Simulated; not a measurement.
Input and command of a plane-wave DFT calculation:

```yaml
crystal:
  lattice:
    - [3.5242313955, 0.0, 0.0]
    - [-1.7621156978, 3.0520739173, 0.0]
    - [0.0, 0.0, 5.7614642322]
  atoms:
    - { symbol: Ni, position: [0.0, 0.0, 0.0] }
    - { symbol: Se, position: [0.6666666667, 0.3333333333, 0.25] }
    - { symbol: Ni, position: [0.3333333333, 0.6666666667, 0.5] }
    - { symbol: Se, position: [0.6666666667, 0.3333333333, 0.75] }
basis:
  ecutwfc: 420
kpoints:
  mp_grid: { grid: [12, 12, 6] }
hamiltonian:
  xc: pbe
scf:
  occupations: { method: gaussian, width: 0.1 }
output:
  forces: true
  stress: true
  eigenvalues: true
  populations: true
  write_density: true
  write_potential: true
  elf: true
  volumetric_format: npy
relax:
  adjacent_minimum: "off"
  f_tol: 0.01
  max_steps: 45
  cell: { stress_tol: 0.05 }
```

```bash
dft run input.yaml --threads 2 --pin off --max-ram 4096MiB --backend cpu --events-out ev --progress --plain --runs-dir out
```

Processor: AMD EPYC 9R45 96-Core Processor (Zen 5), 2 threads, on a host shared with other jobs.

Problem. How long does it run, and how much memory does it take?

Solution. About 18 s on 2 threads of AMD EPYC 9R45 96-Core Processor (Zen 5), with other jobs on the host, peak memory 0.55 GiB. It solves 41 bands at 76 k points (the mesh reduced by the symmetry that the task leaves, which can be less than the crystal's) with about 1259 plane waves (on the last cell), in 69 SCF iterations over 10 ionic steps.
